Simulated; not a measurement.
Free-standing sheet of Ta2N (a trial structure of the M2X type):

```xyz
3
Lattice="3.0708 0.0000 0.0000 -1.5354 2.6594 0.0000 0.0000 0.0000 30.0000" Properties=species:S:1:pos:R:3 pbc="T T F"
Ta    0.0000    1.7729   16.1786
Ta    1.5354    0.8865   13.8214
N     0.0000    0.0000   15.0000
```

These are results of an electronic-structure code, DFT PBE+D3(BJ), scalar-relativistic, plane waves, PAW, not measurements. Plane waves to 420 eV, a k mesh through Γ of 15×15×1 on the computed 3-atom cell and Gaussian smearing (0.10 eV); no spin polarisation. No periodic images along c.

Without a field its gap is none (metal or semimetal).

Question: An external electric field is applied along +c with the atoms held. How do the gap, the energy and the largest force respond?

Answer:
| field (V/Å) | gap | ΔE (meV/cell) | largest force (eV/Å) |
| --- | --- | --- | --- |
| -0.20 | none (metal or semimetal) | -5.6 | 0.004 |
| +0.10 | none (metal or semimetal) | -1.4 | 0.002 |
| +0.20 | none (metal or semimetal) | -5.6 | 0.004 |
| +0.35 | none (metal or semimetal) | -17.3 | 0.007 |

Spin-orbit coupling is left out, which matters for the bands of heavy elements. Spin polarisation was left out, and a magnetic state may lie lower.

Wall-clock times with 3 atoms in the input: PBE+D3(BJ) single point (4 runs), 26 s each on one thread (processor not recorded); PBE+D3(BJ) cell relaxation, 55 s on one thread of Arm Neoverse V2. Each time covers all that its run computed. Some hosts were shared with other jobs. The program was a development build.
